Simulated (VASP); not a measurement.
## Results of a VASP single-point calculation on BaO (strained rocksalt)

POSCAR

```
Ba O
 1.0000000000000000
     0.0344438548000000    2.7786671095000002    2.7786671095000002
     2.7786671095000002    0.0344438548000000    2.7786671095000002
     2.7786671095000002    2.7786671095000002    0.0344438548000000
 Ba  O
   1   1
Cartesian
  0.0000000000000000  0.0000000000000000  0.0000000000000000
  2.7958890368999989  2.7958890368999989  2.7958890368999989
```

```yaml
gap_between_bands_v_and_c: 1.94 eV
least_direct_gap: 1.94 eV
```

Band v is the last that the valence electrons fill when counted band by band, and c is the next. Levels in eV from the top of v:

```json
{"point": "Γ", "v−1": "-0.36", "v": "-0.36", "c": "3.58", "c+1": "4.54"}
{"point": "X", "v−1": "-0.17", "v": "0.00", "c": "1.94", "c+1": "6.00"}
{"point": "K", "v−1": "-0.75", "v": "-0.15", "c": "3.36", "c+1": "6.62"}
{"point": "L", "v−1": "-1.47", "v": "-1.47", "c": "4.90", "c+1": "7.09"}
{"point": "W", "v−1": "-0.22", "v": "-0.20", "c": "4.57", "c+1": "4.64"}
```

Question: Which of these levels of theory gave these results?
A. PBEsol
B. LDA
C. r²SCAN
D. PBE
E. PBE0
F. PBE with spin–orbit coupling
G. HSE06

Answer: D.

The INCAR was:

```
EDIFF = 1E-7
IBRION = -1
PREC = Accurate
ISIF = 2
SIGMA = 0.02
GGA = PE
NELM = 120
ISMEAR = -1
ENCUT = 520
LASPH = .TRUE.
NBANDS = 15
LWAVE = .FALSE.
NSW = 0
LCHARG = .FALSE.
LREAL = .FALSE.
```

The PBE single point behind this (2 atoms in its input) took 44 s of wall time on one MPI rank of Intel Xeon Platinum 8488C. Launch command: `mpirun -np 1 vasp_std`. The host was shared, so the time is rough.
